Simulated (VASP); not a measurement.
**From an unnamed-code input to VASP: HgS (distorted zincblende)**

Unnamed-code input

```yaml
crystal:
  lattice:
    - [-0.0578, 3.0618, 2.9124]
    - [2.9662, -0.0409, 2.8954]
    - [2.9379, 3.0165, -0.0125]
  atoms:
    - { symbol: Hg, position: [0.0041, 0.0003, 0.0051] }
    - { symbol: S, position: [0.2444, 0.2461, 0.2562] }
kpoints:
  mp_grid: { grid: [6, 6, 6] }
hamiltonian:
  xc: lda
scf:
  occupations: { method: fermi_dirac, width: 0.02 }
  n_extra_bands: 4
output:
  forces: true
  stress: true
  eigenvalues: true
```

Task: Write VASP inputs for this cell and level of theory.

Result: 

INCAR

```
ENCUT = 520
IBRION = -1
LWAVE = .FALSE.
NBANDS = 16
PREC = Accurate
ISIF = 2
LREAL = .FALSE.
LASPH = .TRUE.
NSW = 0
ISMEAR = -1
GGA = CA
EDIFF = 1E-7
LCHARG = .FALSE.
NELM = 120
SIGMA = 0.02
```

KPOINTS

```
KPOINTS created by Atomic Simulation Environment
0
Gamma
6 6 6
0 0 0
```

POSCAR

```
Hg S
 1.0000000000000000
    -0.0578000000000000    3.0617999999999999    2.9123999999999999
     2.9662000000000002   -0.0409000000000000    2.8954000000000000
     2.9379000000000000    3.0165000000000002   -0.0125000000000000
 Hg  S
   1   1
Cartesian
  0.0156361700000000  0.0279252600000000  0.0127457100000000
  1.4685454800000000  1.5110657300000001  1.4211460000000000
```

VASP ran with the recommended LDA PAW datasets (18 valence electrons in the cell). Other inputs would serve too.

```
                                           unnamed       VASP
gap between bands v and c on the k mesh    0.09 eV    0.09 eV
         least direct gap on the k mesh    0.09 eV    0.09 eV
                               pressure   -4.1 GPa   -3.7 GPa
                          largest force  0.19 eV/Å  0.21 eV/Å
```

Each program uses its own PAW datasets. VASP's cell holds 18 valence electrons and the unnamed code's 26. LDA means the Perdew–Zunger form with relativistic exchange in VASP and the Perdew–Wang form in the unnamed code. The unnamed code's stress includes a Pulay correction; VASP's doesn't.

The LDA single point behind this (2 atoms in its input) took 24 s on one MPI rank of Intel Xeon 6975P-C. The command was `mpirun -np 1 vasp_std`. The host was shared with other jobs.
